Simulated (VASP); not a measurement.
# Ta (R-3m) in VASP: further runs, part 2 of 2

VASP 6.6.1. Earlier steps stand in the parts before.

## Step 4: Relaxation of cell and atoms, r2SCAN

This run uses another cell than the first one: it holds 2 atoms, not 12.

Contents of POSCAR:

```
Ta
1.0
    0.0000000000      2.3745644730      5.0053899796
    1.5764343693      0.0000000000      5.0053899796
    1.5764343693      2.3745644730      0.0000000000
Ta
2
Direct
    0.1352466606      0.1352466606      0.8647533394
    0.8647533394      0.8647533394      0.1352466606
```

Contents of INCAR.step1:

```
  ALGO = Normal
  EDIFF = 1E-4
  ENCUT = 600
  GGA = PE
  ISMEAR = 0
  LASPH = T
  LCHARG = F
  LREAL = F
  LWAVE = T
  NELM = 100
  PREC = Accurate
  SIGMA = 0.1
```

Contents of INCAR.step2:

```
  ALGO = Normal
  EDIFF = 1E-7
  EDIFFG = -0.04
  ENCUT = 600
  IBRION = 2
  ISIF = 3
  ISMEAR = 0
  ISTART = 1
  LASPH = T
  LCHARG = F
  LMIXTAU = T
  LREAL = F
  LWAVE = F
  METAGGA = R2SCAN
  NELM = 100
  NSW = 90
  PREC = Accurate
  SIGMA = 0.1
```

Contents of KPOINTS:

```
k-points
0
Gamma
  6 6 6
```

The run is started by

```
> cat potpaw_PBE.64/Ta_pv/POTCAR > POTCAR
> cp INCAR.step1 INCAR
> mpirun -np 1 vasp_std > vasp.out
> cp INCAR.step2 INCAR
> mpirun -np 1 vasp_std > vasp.out
```

Run time: 15 min. Hardware: 1 thread of Intel Xeon Platinum 8559C (Emerald Rapids), shared host; peak memory 0.24 GiB.

It converged, with:

```
Free energy                            : -96.3681 eV
Relaxed volume                         : 18.89 Å³/atom
Relaxed cell                           : a = 5.697 Å, b = 5.364 Å, c = 2.866 Å, α = 81.54°, β = 68.62°, γ = 29.84°
Space group after relaxing (to 0.05 Å) : Fmmm (No. 69)
Energy gained by relaxing              : 17.0 meV/atom
Ionic steps                            : 10
Pressure after relaxing                : 0.1 GPa
Largest force after relaxing           : 0.038 eV/Å
Band gap on the k mesh                 : none (metal or under the smearing width)
```

Forces on the atoms (eV/Å):
```
Ta   0.000  0.000  0.038
Ta   0.000  0.000 -0.038
```

Stress tensor (GPa, compression positive):
```
 0.01  0.00  0.00
 0.00 -0.15  0.00
 0.00  0.00  0.31
```

Step by step:
```csv
step,energy change (eV),largest force (eV/Å),pressure (GPa),volume (Å³)
1,0.0000,0.1644,1.24,37.47
2,-0.0120,0.1485,-2.00,38.26
3,-0.0121,0.1235,-1.70,38.18
4,-0.0209,0.3809,0.27,37.84
5,-0.0211,0.4576,0.87,37.74
6,-0.0279,0.3775,0.66,37.75
7,-0.0297,0.2714,0.62,37.75
8,-0.0329,0.0810,-0.57,37.93
9,-0.0330,0.0323,-0.87,37.98
10,-0.0340,0.0379,0.06,37.77
```

Final structure:
```yaml
crystal:
  lattice:
    - [0.00000, 2.43989, 5.14852]
    - [1.50352, 0.00000, 5.14852]
    - [1.50352, 2.43989, 0.00000]
  atoms:
    - { symbol: Ta, position: [0.13348, 0.13348, 0.86652] }
    - { symbol: Ta, position: [0.86652, 0.86652, 0.13348] }
```

Levels at points of the mesh, in eV from the Fermi level:
```
           k point  band 8  band 9  band 10  band 11  band 12  band 13  band 14  band 15
(0.00, 0.00, 0.00)   -4.76   -1.89    -0.09     0.02     0.52     1.58     2.15     3.14
(0.50, 0.00, 0.00)   -4.09   -2.75    -2.21     0.17     1.22     2.48     4.55     4.70
(0.50, 0.50, 0.00)   -6.47   -2.52    -0.39     0.10     1.03     1.77     1.84     2.09
(0.50, 0.00, 0.50)   -4.36   -3.41    -0.41     0.53     1.51     2.84     3.24     6.55
(0.00, 0.50, 0.50)   -3.46   -2.81    -2.37    -0.02     0.06     2.97     5.31     5.94
```

Caveat: the k mesh is coarse (spacing up to 0.41 Å⁻¹), so the values aren't converged; the PAW data sets were made with another functional, which shifts forces and pressure a little. The run has no spin-orbit coupling, so splittings on Ta are missing.

## Step 5: Single point, r2SCAN

This run uses another cell than the first one: it holds 4 atoms, not 12.

Contents of POSCAR:

```
Ta
1.0
    2.2557423058     -3.8230648856      0.0000000000
    2.2557423058      3.8230648856      0.0000000000
    0.0000000000      0.0000000000      4.5174856554
Ta
4
Direct
    0.1525000000      0.8475000000      0.0785000000
    0.6525000000      0.3475000000      0.4215000000
    0.8475000000      0.1525000000      0.9215000000
    0.3475000000      0.6525000000      0.5785000000
```

Contents of INCAR.step1:

```
PREC = Accurate
ENCUT = 520
ISMEAR = 0
SIGMA = 0.1
LREAL = F
LASPH = T
NELM = 100
NBANDS = 30
GGA = PE
ALGO = Normal
EDIFF = 1E-4
LWAVE = T
LCHARG = F
```

Contents of INCAR.step2:

```
PREC = Accurate
ENCUT = 520
EDIFF = 1E-7
ISMEAR = 0
SIGMA = 0.1
LREAL = F
LASPH = T
NELM = 100
ALGO = Normal
ISIF = 2
LWAVE = F
LCHARG = F
METAGGA = R2SCAN
LMIXTAU = T
NBANDS = 30
ISTART = 1
```

Contents of KPOINTS:

```
Automatic mesh
0
Gamma
  6 6 4
```

The run is started by

```
> cat potpaw_PBE.64/Ta_pv/POTCAR > POTCAR
> cp INCAR.step1 INCAR
> mpirun -np 1 vasp_std > vasp.out
> cp INCAR.step2 INCAR
> mpirun -np 1 vasp_std > vasp.out
```

It took 3.1 min on 1 thread of Intel Xeon Platinum 8559C (Emerald Rapids), shared host; peak memory 0.25 GiB.

The run converged. Its results:

```
Free energy            : -187.9746 eV
Pressure               : 20.1 GPa
Largest force          : 2.032 eV/Å
Band gap on the k mesh : none (metal or under the smearing width)
```

Forces on the atoms (eV/Å):
```
Ta   0.000 -2.031 -0.067
Ta   0.000 -2.031  0.067
Ta   0.000  2.031  0.067
Ta   0.000  2.031 -0.067
```

Stress tensor (GPa, compression positive):
```
16.81  0.00  0.00
 0.00 35.81  0.00
 0.00  0.00  7.63
```

Levels at points of the mesh, in eV from the Fermi level:
| k point | band 19 | band 20 | band 21 | band 22 | band 23 | band 24 | band 25 | band 26 |
| --- | --- | --- | --- | --- | --- | --- | --- | --- |
| (0.00, 0.00, 0.00) | -0.74 | -0.58 | -0.41 | -0.18 | 1.17 | 1.22 | 1.49 | 1.52 |
| (0.50, 0.00, 0.00) | -1.34 | -1.34 | -1.13 | -1.13 | 0.73 | 0.73 | 1.83 | 1.83 |
| (0.50, 0.50, 0.00) | -1.96 | -1.07 | -0.22 | 0.62 | 0.63 | 1.87 | 1.95 | 2.42 |
| (0.00, 0.00, 0.50) | -1.64 | -1.64 | -0.02 | -0.02 | 1.19 | 1.19 | 1.50 | 1.50 |
| (0.50, 0.00, 0.50) | -1.06 | -1.06 | -0.40 | -0.40 | -0.02 | -0.02 | 2.66 | 2.66 |
| (0.50, 0.50, 0.50) | -1.83 | -1.83 | -0.69 | -0.69 | -0.59 | -0.59 | 2.01 | 2.01 |

Caveat: so large a pressure means that the cell lies far from this level's equilibrium, or that cutoff or potentials fall short; the potentials were made for another functional, which shifts forces and pressure. The run has no spin-orbit coupling, so splittings on Ta are missing.

## Step 6: Single point, r2SCAN

This run uses another cell than the first one: it holds 4 atoms, not 12.

Contents of POSCAR:

```
Ta
1.0
    2.3745644730     -5.0053899796      0.0000000000
    2.3745644730      5.0053899796      0.0000000000
    0.0000000000      0.0000000000      3.1528687386
Ta
4
Direct
    0.1352466606      0.8647533394     -0.0000569623
    0.6352466606      0.3647533394      0.5000569623
    0.8647533394      0.1352466606      1.0000569623
    0.3647533394      0.6352466606      0.4999430377
```

Contents of INCAR.step1:

```
SYSTEM = Ta
PREC = Accurate
ENCUT = 520
ISMEAR = 0
SIGMA = 0.1
LREAL = .False.
LASPH = .True.
NELM = 100
NBANDS = 30
GGA = PE
ALGO = Normal
EDIFF = 1E-4
LWAVE = .True.
LCHARG = .False.
```

Contents of INCAR.step2:

```
SYSTEM = Ta
PREC = Accurate
ENCUT = 520
EDIFF = 1E-6
ISMEAR = 0
SIGMA = 0.1
LREAL = .False.
LASPH = .True.
NELM = 100
ALGO = Normal
ISIF = 2
LWAVE = .False.
LCHARG = .False.
METAGGA = R2SCAN
LMIXTAU = .True.
NBANDS = 30
ISTART = 1
```

Contents of KPOINTS:

```
regular mesh
0
Gamma
  4 4 4
  0 0 0
```

Potentials or basis: VASP PAW PBE potentials, release 64 (Ta_pv).

The run is started by

```
> cat potpaw_PBE.64/Ta_pv/POTCAR > POTCAR
> cp INCAR.step1 INCAR
> mpirun -np 1 vasp_std > vasp.out
> cp INCAR.step2 INCAR
> mpirun -np 1 vasp_std > vasp.out
```

It took 1.7 min on 1 thread of Intel Xeon Platinum 8559C (Emerald Rapids), shared host; peak memory 0.21 GiB.

Results (log left out):

```
Free energy            : -192.7036 eV
Pressure               : 0.8 GPa
Largest force          : 0.017 eV/Å
Band gap on the k mesh : none (metal or under the smearing width)
```

Forces in eV/Å, atoms in the order of the input:
```
Ta   0.000  0.017  0.003
Ta   0.000  0.017 -0.003
Ta   0.000 -0.017 -0.003
Ta   0.000 -0.017  0.003
```

Stress tensor (GPa, compression positive):
```
0.87 0.00 0.00
0.00 1.01 0.00
0.00 0.00 0.65
```

Levels at points of the mesh, in eV from the Fermi level:
| k point | band 18 | band 19 | band 20 | band 21 | band 22 | band 23 | band 24 | band 25 | band 26 | band 27 |
| --- | --- | --- | --- | --- | --- | --- | --- | --- | --- | --- |
| (0.00, 0.00, 0.00) | -2.40 | -1.79 | -1.18 | -1.03 | -0.32 | -0.04 | 0.12 | 2.23 | 2.43 | 2.90 |
| (0.50, 0.00, 0.00) | -2.63 | -0.78 | -0.78 | 0.06 | 0.06 | 0.21 | 0.21 | 1.07 | 1.07 | 1.39 |
| (0.50, 0.50, 0.00) | -2.80 | -1.48 | -0.25 | 0.29 | 0.46 | 0.56 | 0.72 | 0.94 | 2.06 | 2.59 |
| (0.00, 0.00, 0.50) | -2.11 | -1.76 | -1.76 | -1.02 | -1.02 | 0.46 | 0.46 | 1.62 | 1.62 | 2.36 |
| (0.50, 0.00, 0.50) | -2.78 | -2.36 | -2.36 | -0.22 | -0.22 | 1.05 | 1.05 | 2.39 | 2.39 | 4.29 |
| (0.50, 0.50, 0.50) | -2.31 | -1.88 | -1.88 | -1.11 | -1.11 | 0.15 | 0.15 | 0.79 | 0.79 | 2.18 |

Caveat: the k mesh is coarse (spacing up to 0.50 Å⁻¹), so the values aren't converged; the PAW data sets were made with another functional, which shifts forces and pressure a little. The run has no spin-orbit coupling, so splittings on Ta are missing.

## Step 7: Overview

```tsv
task	cell	k mesh	cutoff (eV)	mesh quality	gap on the mesh (eV)	pressure (GPa)	largest force (eV/Å)
single point	R-3m, 19.68 Å³/atom	3 × 3 × 3	520	coarse	none	52.8	5.02
single point	Fmmm, 18.84 Å³/atom	6 × 6 × 6	520	coarse	none	0.6	-
relaxation of cell and atoms	relaxed	6 × 6 × 6	600	coarse	none	0.1	0.04
single point	Cmce, 19.48 Å³/atom	6 × 6 × 4	520	not flagged	none	20.1	2.03
single point	Fmmm, 18.74 Å³/atom	4 × 4 × 4	520	coarse	none	0.8	0.02
```

Alike in all rows: level r2SCAN; potentials or basis VASP PAW PBE potentials, release 64 (Ta_pv); no spin polarisation; smearing gaussian 0.1 eV.

Caveats: some runs use coarse meshes; the PAW data sets were made with another functional, which shifts forces and pressure a little (some runs); the pressure on the cell as given is tens of GPa (some runs); so large a pressure means that the cell lies far from this level's equilibrium, or that cutoff or potentials fall short (some runs); the potentials were made for another functional, which shifts forces and pressure (some runs).

Total energies depend on the potentials used, so only differences within one code and one set of settings carry meaning.
